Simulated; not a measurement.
All numbers below come from an electronic-structure code, DFT PBE, scalar-relativistic, plane waves, PAW, and for the lanthanide a 4f-in-core norm-conserving potential. All cells share a 690 eV cutoff and Γ-centred k meshes spaced at most about 0.3 Å⁻¹ (about 0.25 or finer for metals, 2π included). No spin polarisation.

All energies are static (0 K, no zero-point motion).

Compare these two cells of Ho4S, each relaxed at this level.

A.

```
Ho S
1.0
     5.24806    0.00000    0.00000
     0.00000    5.24806    0.00000
     0.00000    0.00000    5.24806
Ho S
4 1
Direct
  0.50000 0.00000 0.50000
  0.50000 0.50000 0.00000
  0.00000 0.50000 0.50000
  0.00000 0.00000 0.00000
  0.50000 0.50000 0.50000
```

B.

```
Ho S
1.0
     1.81833    1.04981   12.11500
    -1.81833    1.04981   12.11500
     0.00000   -2.09963   12.11500
Ho S
4 1
Direct
  0.61918 0.61918 0.61918
  0.20580 0.20580 0.20580
  0.79420 0.79420 0.79420
  0.38082 0.38082 0.38082
  0.00000 0.00000 0.00000
```

Problem. Which would you expect to be lower, and how large is the difference?

Solution. B is lower, by 104 meV/atom. A has space group Pm-3m (No. 221), 28.9 Å³/atom and no gap on its mesh; B has space group R-3m (No. 166), 27.8 Å³/atom and no gap. The denser one is the lower, and pressure would at first widen the difference. In A, Ho on a site of symmetry 4/mmm has 2 S at 2.62 Å and 12 Ho at 3.71 Å; around Ho on a site of symmetry m-3m lie 12 Ho at 3.71 Å; around S lie 6 Ho at 2.62 Å. In B, Ho on its first site has 3 S at 2.72 Å, 9 Ho at 3.59–3.64 Å and 3 Ho at 4.04 Å; around Ho on its second site lie 12 Ho at 3.54–3.64 Å; S has 6 Ho at 2.72 Å. Both come from invented guesses. The lowest form computed isn't among them: it has space group P-3m1 (No. 164), 27.8 Å³/atom and lies 16 meV/atom below the best shown.

Cells relaxed within their symmetry can be saddle points. Some candidate types were left out of the draw beforehand, so a known form may be missing.

The lanthanide is trivalent by construction, without f bands, f moments or other valences.
